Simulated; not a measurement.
# Th2Ge (antifluorite structure)

Method: PBEsol, scalar-relativistic; no spin polarisation; PAW, 420 eV, Γ-centred 8×8×8 mesh, 0.05 eV Gaussian smearing; PAW files: the program's generated set soft_2.

```
Th Ge
1.0
     0.00000    3.51065    3.51065
     3.51065    0.00000    3.51065
     3.51065    3.51065    0.00000
Th Ge
2 1
Direct
  0.25000 0.25000 0.25000
  0.75000 0.75000 0.75000
  0.00000 0.00000 0.00000
```

The structure was built from a prototype; whether the compound forms in it isn't claimed.

The cell above was scaled in volume, its shape and atoms being fixed by the lattice's symmetry. Energies are counted from the cell above.

The cell is relaxed to zero pressure at this level.

```json
{"V (Å³/atom)": "27.69", "ΔE (meV/atom)": "12.0", "P (GPa)": "3.4"}
{"V (Å³/atom)": "28.27", "ΔE (meV/atom)": "?", "P (GPa)": "?"}
{"V (Å³/atom)": "28.85", "ΔE (meV/atom)": "0.0", "P (GPa)": "0.0"}
{"V (Å³/atom)": "29.42", "ΔE (meV/atom)": "2.7", "P (GPa)": "-1.5"}
{"V (Å³/atom)": "30.00", "ΔE (meV/atom)": "10.5", "P (GPa)": "-2.8"}
```

Q: Fill in the withheld row.

A: ΔE (meV/atom): 2.9, P (GPa): 1.6.

Q: What do the points give for the equilibrium volume, the bulk modulus and its pressure derivative (third-order Birch–Murnaghan)?

A: V0 = 28.85 Å³/atom, B0 = 78 GPa, B0′ = 3.4.

B0·V0 = 78.0 GPa × 28.85 Å³ = 14.05 eV/atom sets the scale: near the minimum ΔE ≈ ½ B0 V0 x², with x = V/V0 − 1, and a pressure of 0.8 GPa squeezes the volume by about 1 %. At the ends of the curve: x = −4.0 % predicts 11.3 meV/atom and the run gives 12.0; x = +4.0 % predicts 11.2 meV/atom and the run gives 10.5. The curve is steeper than the parabola on the compressed side and flatter on the expanded side: the bulk modulus rises with pressure.

These numbers lack spin–orbit coupling. The run is a metal.

Timing: 5 of the runs behind this (PBEsol single point; inputs of 3 atoms) needed 1.3 to 5.8 s of wall time each (median 1.4 s), on 4 threads of Arm Neoverse V1. Launch command: `dft run input.yaml --threads 4 --pin off --max-ram 4096MiB --backend cpu --events-out ev --progress --plain --runs-dir out`. The hosts were shared with other jobs. The program was a development build.
